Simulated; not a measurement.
Write the native input for the program that does the following.

* Task: phonons
* Functional: PBEsol
* Potentials or basis: all-electron PAW datasets made for the crystal
* Cutoff: 490 eV (chosen from the basis error)
* k mesh: 11 × 11 × 11
* Occupations: fermi-dirac, width 0.05 eV
* Spin: no spin polarisation
* Phonons: method dfpt

The system is RuN.

```xyz
2
Lattice="1.3826 0.7982 3.2750 -1.3826 0.7982 3.2750 0.0000 -1.5965 3.2750" Properties=species:S:1:pos:R:3 pbc="T T T"
Ru    0.0000    0.0000    2.1524
N     0.0000    0.0000    4.2227
```

The cell was built by a generator and needn't be a form met in nature.

One way to write it, as run:

input.yaml

```yaml
crystal:
  lattice:
    - [1.38258, 0.79823, 3.27497]
    - [-1.38258, 0.79823, 3.27497]
    - [0.0, -1.59647, 3.27497]
  atoms:
    - { symbol: Ru, position: [0.21908, 0.21908, 0.21908] }
    - { symbol: "N", position: [0.4298, 0.4298, 0.4298] }
kpoints:
  mp_grid: { grid: [11, 11, 11] }
scf:
  occupations: { method: fermi_dirac, width: 0.05 }
hamiltonian:
  xc: pbesol
  pseudopotentials: { kind: all_electron, datasets: crystal }
output: {}
phonons:
  method: dfpt
```

Potentials or basis: all-electron PAW datasets made for the crystal.

Command:

```bash
$ dft run input.yaml --threads 1 --pin off --max-ram 3072MiB --backend cpu --events-out ev --progress --plain --runs-dir out
```

Results of the run:

```
Band gap on the k mesh        : none (metal or under the smearing width)
Highest phonon frequency at Γ : 781 cm⁻¹
```

Caveat: a metal's response needs a denser mesh; the program warned that the printed levels may be off, so bands, gaps and densities of states are rough.

Wall time 29 min on 1 thread of AMD EPYC (Zen 3), on a shared host, peak memory 1.3 GiB.
